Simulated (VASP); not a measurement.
# Ta: grain boundary Sigma 3(112)

Ta, interface, 24 atoms in the cell. PBE, bicrystal; PAW potentials Ta_pv (PBE set).

Boundary: Sigma 3(112).

## Input

INCAR.step1:
```
  PREC = Accurate
  ENCUT = 340
  EDIFF = 1E-7
  ISMEAR = 1
  SIGMA = 0.15
  ALGO = Normal
  LREAL = F
  LASPH = T
  NELM = 100
  LWAVE = F
  LCHARG = F
  IBRION = 2
  NSW = 30
  ISIF = 3
  EDIFFG = -0.005
  KPAR = 4
```

INCAR.step2, as INCAR.step1 but for:
```
- EDIFF = 1E-7
- IBRION = 2
- NSW = 30
- ISIF = 3
- EDIFFG = -0.005
+ EDIFF = 1E-6
```

INCAR.step3, as INCAR.step2 but for:
```
- LREAL = F
+ LREAL = Auto
+ NCORE = 2
+ IBRION = 2
+ NSW = 50
+ ISIF = 3
+ LATTICE_CONSTRAINTS = .FALSE. .FALSE. .TRUE.
+ EDIFFG = -0.03
```

KPOINTS.step1:
```
k-points
0
Gamma
  14 14 14
```

KPOINTS.step2:
```
k-points
0
Gamma
  15 15 15
```

KPOINTS.step3:
```
k-points
0
Gamma
  11 7 1
```

POSCAR.step1:
```
Ta
1.0
   -1.6512800000      1.6512800000      1.6512800000
    1.6512800000     -1.6512800000      1.6512800000
    1.6512800000      1.6512800000     -1.6512800000
Ta
1
Direct
    0.0000000000      0.0000000000      0.0000000000
```

POSCAR.step2:
```
Ta
1.0
   -1.6589638143      1.6589638143      1.6589638143
    1.6589638143     -1.6589638143      1.6589638143
    1.6589638143      1.6589638143     -1.6589638143
Ta
1
Direct
    0.0000000000      0.0000000000      0.0000000000
```

POSCAR.step3:
```
Ta
1.0
    2.8734096143      0.0000000000      0.0000000000
    0.0000000000      4.6922582513      0.0000000000
    0.0000000000      0.0000000000     32.6089187742
Ta
24
Direct
    0.6666666670      0.5000000000      0.4569277870
    0.3333333330      0.0000000000      0.4153888980
    0.0000000000      0.5000000000      0.3738500080
    0.6666666670      0.0000000000      0.3323111180
    0.3333333330      0.5000000000      0.2907722280
    0.0000000000      0.0000000000      0.2492333390
    0.6666666670      0.5000000000      0.2076944490
    0.3333333330      0.0000000000      0.1661555590
    0.0000000000      0.5000000000      0.1246166690
    0.6666666670      0.0000000000      0.0830777800
    0.3333333330      0.5000000000      0.0415388900
    0.0000000000      0.0000000000      0.0000000000
    0.0000000000      0.0000000000      0.4984666770
    0.6666666670      0.5000000000      0.5415388900
    0.3333333330      0.0000000000      0.5830777800
    0.0000000000      0.5000000000      0.6246166690
    0.6666666670      0.0000000000      0.6661555590
    0.3333333330      0.5000000000      0.7076944490
    0.0000000000      0.0000000000      0.7492333390
    0.6666666670      0.5000000000      0.7907722280
    0.3333333330      0.0000000000      0.8323111180
    0.0000000000      0.5000000000      0.8738500080
    0.6666666670      0.0000000000      0.9153888980
    0.3333333330      0.5000000000      0.9569277870
```

Commands (each step's output is kept before the next begins):
```
cat potpaw_PBE.64/Ta_pv/POTCAR > POTCAR
cp INCAR.step1 INCAR
cp KPOINTS.step1 KPOINTS
cp POSCAR.step1 POSCAR
mpirun -np 8 vasp_std > vasp.out
rm WAVECAR CHG
cp INCAR.step2 INCAR
cp KPOINTS.step2 KPOINTS
cp POSCAR.step2 POSCAR
mpirun -np 8 vasp_std > vasp.out
rm WAVECAR CHG
cp INCAR.step3 INCAR
cp KPOINTS.step3 KPOINTS
cp POSCAR.step3 POSCAR
mpirun -np 8 vasp_std > vasp.out
```

## Result

- Boundary energy (J/m²): 0.24
- Excess volume per area (Å): 0.05
- Boundary area a cell (Å²): 13.48
- Atoms: 24

Limits: one relative shift of the grains was tried, so another may lie lower; the crystal and the boundary were run on different k meshes, whose errors don't cancel in full.

VASP 6.6.1 took 3862 s on 8 cores (Intel Xeon Platinum 8259CL @ 2.50GHz (Skylake/Cascade Lake)), a shared host.
